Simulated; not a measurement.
Method: DFT PBE, scalar-relativistic, plane waves, PAW. All cells share a 420 eV cutoff and Γ-centred k meshes spaced about 0.3 Å⁻¹ or finer (0.25 for metals, 2π included). No spin polarisation.

Temperature and zero-point effects are left out.

Compare these two cells of Zr2F, each relaxed at this level.

1.

```yaml
crystal:
  lattice:
    - [5.35557, 0.00000, 0.00000]
    - [0.00000, 6.84200, 0.00000]
    - [0.00000, 0.00000, 5.73989]
  atoms:
    - { symbol: Zr, position: [0.76605, 0.37620, 0.06663] }
    - { symbol: Zr, position: [0.23395, 0.37620, 0.43337] }
    - { symbol: Zr, position: [0.73395, 0.12380, 0.56663] }
    - { symbol: Zr, position: [0.26605, 0.12380, 0.93337] }
    - { symbol: Zr, position: [0.76605, 0.62380, 0.56663] }
    - { symbol: Zr, position: [0.23395, 0.62380, 0.93337] }
    - { symbol: Zr, position: [0.26605, 0.87620, 0.43337] }
    - { symbol: Zr, position: [0.73395, 0.87620, 0.06663] }
    - { symbol: F, position: [0.00000, 0.12727, 0.25000] }
    - { symbol: F, position: [0.50000, 0.37273, 0.75000] }
    - { symbol: F, position: [0.00000, 0.87273, 0.75000] }
    - { symbol: F, position: [0.50000, 0.62727, 0.25000] }
```

2.

```yaml
crystal:
  lattice:
    - [4.90761, 0.00000, 0.00000]
    - [0.00000, 4.90761, 0.00000]
    - [0.00000, 0.00000, 4.90761]
  atoms:
    - { symbol: Zr, position: [0.25000, 0.25000, 0.25000] }
    - { symbol: Zr, position: [0.25000, 0.75000, 0.75000] }
    - { symbol: Zr, position: [0.75000, 0.75000, 0.25000] }
    - { symbol: Zr, position: [0.75000, 0.25000, 0.75000] }
    - { symbol: F, position: [0.00000, 0.00000, 0.00000] }
    - { symbol: F, position: [0.50000, 0.50000, 0.50000] }
```

Question: Which form is favoured at zero pressure, and by what margin per atom?

Answer: Cell 1 is lower, by 23 meV/atom. Cell 1 has space group Pbcn (No. 60), 17.5 Å³/atom and no gap on its mesh; cell 2 has the cuprite type, space group Pn-3m (No. 224), 19.7 Å³/atom and no gap. Counting F atoms around Zr (those within 1.25 times the shortest such distance or 1.15 times the sum of covalent radii, 1.27 where that leaves under three), cell 1 has Zr 3 and cell 2 has Zr 2. The denser one is the lower, and pressure would at first widen the difference. In cell 1, Zr has 3 F at 2.31–2.47 Å and 12 Zr at 3.12–3.54 Å; F has 6 Zr at 2.31–2.47 Å. In cell 2, Zr is surrounded by 2 F at 2.13 Å and 12 Zr at 3.47 Å; F has 4 Zr at 2.13 Å. Both come from trial cells of a structure search, whose lowest cell (I4/mmm, 21.6 Å³/atom) lies 183 meV/atom below the lower of the two.

The k mesh leaves some 4 meV/atom of noise in the energy of each metallic cell. Trial moments fell under 0.15 μB along the way in Pn-3m; another start might hold them. Cells relaxed within their symmetry can be saddle points. Some candidate types were left out of the draw beforehand, so a known form may be missing.

Wall times, where recorded: PBE single point (6 atoms), 24 s; PBE cell relaxation (3 runs, 3 to 12 atoms), 50 s to 20 min each. They ran on one thread of Intel Xeon at 2.5 GHz (Skylake/Cascade Lake). Launch command: `dft run input.yaml --threads 1 --pin off --max-ram 2560MiB --backend cpu --events-out ev --progress --plain --runs-dir out`. The times give a sense of scale, and aren't a controlled comparison. The hosts were shared with other jobs. The program was a development build.
